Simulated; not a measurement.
Structure search: one Si6Sn candidate

Method: DFT PBE, scalar-relativistic, plane waves, PAW. Cutoff 420 eV, Gaussian smearing, Γ-centred meshes. Cell and atoms relax first on a coarse mesh, the cell is then made exact in the group found at 0.06 to 0.08 Å, and last on a converged mesh; the steps can't lower the symmetry of their start. No spin polarisation.

This trial cell of Si6Sn was written down by chemical analogy (Im-3m, No. 229). Its size is a guess.

```cif
data_structure
_symmetry_space_group_name_H-M 'Im-3m'
_symmetry_Int_Tables_number 229
_cell_length_a 6.5500
_cell_length_b 6.5500
_cell_length_c 6.5500
_cell_angle_alpha 90.000
_cell_angle_beta 90.000
_cell_angle_gamma 90.000
_cell_volume 281.01
loop_
_atom_site_label
_atom_site_type_symbol
_atom_site_symmetry_multiplicity
_atom_site_Wyckoff_symbol
_atom_site_fract_x
_atom_site_fract_y
_atom_site_fract_z
_atom_site_occupancy
Si1 Si 12 d 0.25000 0.50000 0.00000 1
Sn1 Sn 2 a 0.00000 0.00000 0.00000 1
```

The zero of energy is the elements' standard structures at the same level; no fitted shifts are applied. The references include grey tin.

Q: Where does the relaxation end?

A: The symmetry stays Im-3m (No. 229). The volume per atom grows by 6.8 %, from 20.1 to 21.4 Å³. The shortest distance goes from 2.32 Å (Si–Si) to 2.37 Å (Si–Si). Conventional cell: a = 6.695 Å. Around Si lie 4 Si at 2.37 Å, 2 Si at 3.35 Å and 4 Sn at 3.74 Å; Sn has 24 Si at 3.74 Å (long against covalent radii, as for large ions).

```
Si Sn
1.0
    -3.34743    3.34743    3.34743
     3.34743   -3.34743    3.34743
     3.34743    3.34743   -3.34743
Si Sn
6 1
Direct
  0.50000 0.25000 0.75000
  0.75000 0.25000 0.50000
  0.25000 0.75000 0.50000
  0.25000 0.50000 0.75000
  0.50000 0.75000 0.25000
  0.75000 0.50000 0.25000
  0.00000 0.00000 0.00000
```

Q: How does it come out in energy, and is it a metal?

A:

* Energy over the elements: +0.32 eV/atom
* Gap on the 8×8×8 mesh of the 7-atom cell: 0 eV (a metal)

It can't be a ground state, since the elements alone are lower.

The last run used Gaussian smearing of 0.10 eV. A structure relaxed within its symmetry needn't be a true minimum. Another cell of the same search, in Cmcm, lies 111 meV/atom lower, so this cell isn't the stable form at this level.

Time and hardware: 3 of the runs behind this (PBE cell relaxation; inputs of 7 to 14 atoms) took 22 s to 11 min of wall time each, on one thread of AMD EPYC (Zen 3). Launch command: `dft run input.yaml --threads 1 --pin off --max-ram 2560MiB --backend cpu --events-out ev --progress --plain --runs-dir out`. The hosts were shared, so the times are rough. The program was a development build.
